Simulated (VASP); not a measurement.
Set up this calculation in VASP 6.6.1, as the native input.

- Task: relaxation of the atoms
- Functional: r2SCAN
- Potentials or basis: VASP PAW PBE potentials, release 64 (O)
- Cutoff: 520 eV
- k mesh: 1 × 1 × 1
- Occupations: fermi-dirac, width 0.05 eV
- Spin: collinear spin, ferromagnetic start
- Starting moments: [0.5, 0.5] μB
- Further INCAR settings: ALGO = Normal; EDIFF = 1e-07; IBRION = 2; EDIFFG = -0.02; NSW = 40

The structure of O2 lies in POSCAR:

```
O
1.0
    8.0000000000      0.0000000000      0.0000000000
    0.0000000000      8.1000000000      0.0000000000
    0.0000000000      0.0000000000      8.2000000000
O
2
Direct
    0.5000000000      0.5000000000      0.4250000000
    0.5000000000      0.5000000000      0.5750000000
```

These files were run (other wordings do the same):

INCAR

```
SYSTEM = O
PREC = Accurate
ENCUT = 520
EDIFF = 1E-7
ISMEAR = -1
SIGMA = 0.05
LREAL = .False.
LASPH = .True.
NELM = 100
ALGO = Normal
ISIF = 2
LWAVE = .False.
LCHARG = .False.
ISPIN = 2
MAGMOM = 0.5 0.5
LORBIT = 11
METAGGA = R2SCAN
LMIXTAU = .True.
IBRION = 2
NSW = 40
EDIFFG = -0.02
```

KPOINTS

```
Automatic mesh
0
Gamma
  1 1 1
  0 0 0
```

Potentials or basis: VASP PAW PBE potentials, release 64 (O).

The run is started by

```bash
$ cat potpaw_PBE.64/O/POTCAR > POTCAR
$ mpirun -np 1 vasp_std > vasp.out
```

It gave:

```json
{"Energy gained by relaxing": "1.1 meV/atom", "Ionic steps": "3", "Largest force after relaxing": "0.006 eV/Å", "Gap between the frontier levels": "3.44 eV", "Net moment": "2.00 μB per cell", "Site moments": "O +0.83 μB", "Valence electrons inside the program's atomic spheres": "O 4.92"}
```

Caveat: the standard files for N, O and F lose accuracy on very short bonds; the PAW data sets were made with another functional, which shifts forces and pressure a little.

Run time: 3.6 min on 1 thread of Intel(R) Xeon(R) 6975P-C (Granite Rapids), on a shared host, peak memory 0.84 GiB.
